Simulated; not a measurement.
Computed with DFT PBE, scalar-relativistic, plane waves, PAW. The final run on the 2-atom cell used 420 eV, a Γ-centred 18×18×18 mesh, 0.10 eV smearing and collinear spin.

The zero of energy is the elements' standard structures at the same level; no fitted shifts are applied.

Problem. Give a relaxed trial structure of a cubic metal with formula MnPt, with a formation energy near −0.28 eV/atom, about 15 Å³ per atom and a net moment near 2.2 μB per atom, in a cell of 2 atoms.

Solution. MnPt, space group Pm-3m (No. 221). Mn has 8 Pt at 2.70 Å and 6 Mn at 3.12 Å; Pt has 8 Mn at 2.70 Å and 6 Pt at 3.12 Å.

```
CELL_PARAMETERS angstrom
3.12297 0.00000 0.00000
0.00000 3.12297 0.00000
0.00000 0.00000 3.12297
ATOMIC_POSITIONS crystal
Mn 0.00000 0.00000 0.00000
Pt 0.50000 0.50000 0.50000
```

- Volume per atom: 15.23 Å³
- Density: 13.63 g/cm³
- Formation energy: −0.28 eV/atom
- Gap on the 18×18×18 mesh of the 2-atom cell: 0 eV (a metal)
- Net moment per atom: 2.23 μB
- Moment by site: Mn 3.9; Pt 0.4 μB

It was reached by relaxing an invented guess, and it needn't be the stable form of this composition. Other answers may fit too; this one was computed.

These runs have no spin–orbit coupling, which can matter for Pt. Another magnetic order may lie lower. Symmetry constrained the relaxation, so the result can be a saddle point. Site moments count only spheres around the atoms; the net moment includes the space between them.

Wall-clock times with 2 atoms in the input, where recorded: PBE single point, 5 s; PBE cell relaxation (2 runs), 22 s to 3 min each. They ran on one thread of Intel Xeon at 2.5 GHz (Skylake/Cascade Lake). The times give a sense of scale, and aren't a controlled comparison. The hosts were shared with other jobs. The program was a development build.
